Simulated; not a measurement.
One structure, 3 elements: ZnCu, ZnAg, ZnAu

Plane-wave DFT with scalar-relativistic PAW potentials, cutoff 420 eV, Γ-centred meshes chosen by cell and gap, Gaussian smearing with energies taken to zero width. Every cell was relaxed (cell and atoms) in a run of its own, within the symmetry of its start. Functional: PBE.

All members share space group P6_3/mmc and the same sites; only the element on one set of sites changes (Cu, Ag, Au). Members needn't be the stable form of their composition. Energies over the elements, where given, are against the elements' standard states in the same functional (H₂, N₂, O₂ and halogens uncorrected, Hg as a solid). The first member:

Space group P6_3/mmc (No. 194). a = 4.245 Å, b = 4.245 Å, c = 4.814 Å, α = 90.00°, β = 90.00°, γ = 120.00°
| atom | site | symmetry | x | y | z |
| --- | --- | --- | --- | --- | --- |
| Zn | 2d | -6m2 | 0.3333 | 0.6667 | 0.7500 |
| Cu | 2c | -6m2 | 0.3333 | 0.6667 | 0.2500 |

| compound | V (Å³/atom) | a (Å) | c (Å) | energy over elements (eV/atom) |
| --- | --- | --- | --- | --- |
| ZnCu | 18.78 | 4.245 | 4.814 | 0.421 |
| ZnAu | 22.62 | 4.506 | 5.147 | 0.024 |

**Question.** Predict the member with Ag.

**Answer.** V (Å³/atom) 23.13, a (Å) 4.552, c (Å) 5.155, energy over elements (eV/atom) 0.319. Interpolating linearly in period between Cu and Au would give 20.70 Å³/atom (10.5 % too small), with 0.222 eV/atom over the elements. Over the whole series the volume has no steady trend down the group (least for Cu); all are metallic on the mesh; none is bound against its elements in this structure, and Au comes closest. Au is no larger than Ag here (22.62 against 23.13 Å³/atom), as one expects from the lanthanide contraction and relativistic shrinking of 6s.

Spin-orbit coupling is left out, which matters for the bands of heavy elements.

Time and hardware: 7 timed runs behind this took 4.6 s to 2.5 min of wall time each (median 10 s), on one thread of Arm Neoverse V1 or Arm Neoverse V2 (where recorded). Launch command of the longest: `dft run input.yaml --threads 1 --pin off --max-ram 2560MiB --backend cpu --events-out ev --progress --plain --runs-dir out`. Some hosts were shared, so the times are rough. The program was a development build.
